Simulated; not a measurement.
# Structures of Bi₂P: which is lowest?

Plane-wave DFT with scalar-relativistic PAW potentials, cutoff 420 eV, Γ-centred meshes chosen by cell and gap, Gaussian smearing with energies taken to zero width. Every cell was relaxed (cell and atoms) in a run of its own, within the symmetry of its start. Functional: PBE.

Relaxed structures (starts from databases or built by putting these elements on another compound's sites):
A. Pnnm, 6 atoms in the computed cell, a = 5.854 Å, b = 7.801 Å, c = 3.786 Å; sites (symmetry × multiplicity) Bi ..m × 4, P ..2/m × 2; start: built
B. C2/m, 3 atoms in the computed cell, a = 6.653 Å, b = 3.826 Å, c = 6.904 Å, β = 109.4°; sites (symmetry × multiplicity) Bi m × 4, P 2/m × 2; start: built

Task: Rank them by energy. Could pressure change the order?

Result:
| structure | group | E − E(lowest) (meV/atom) | V (Å³/atom) | gap on mesh (eV) |
| --- | --- | --- | --- | --- |
| B | C2/m | 0.0 | 27.62 | 0.00 |
| A | Pnnm | 44 | 28.81 | 0.00 |

B is lowest, 44 meV/atom under A. The lowest is also the densest of these, so pressure wouldn't bring one of the others in at first order. Other structures may lie lower than all of these, and vibrations aren't counted.

Spin-orbit coupling is left out, which matters for the bands of heavy elements. For Tl, Pb and Bi spin-orbit coupling shifts energies too.

Timing: of two timed runs behind this (PBE cell relaxation; inputs of 3 to 6 atoms), the shorter took 4.2 min of wall time and the longer 4.4 min, on one thread of Arm Neoverse V1 or Intel Xeon 6975P-C (Granite Rapids). Launch command: `dft run input.yaml --threads 1 --pin off --max-ram 2560MiB --backend cpu --events-out ev --progress --plain --runs-dir out`. The hosts were shared, and the program was a development build.
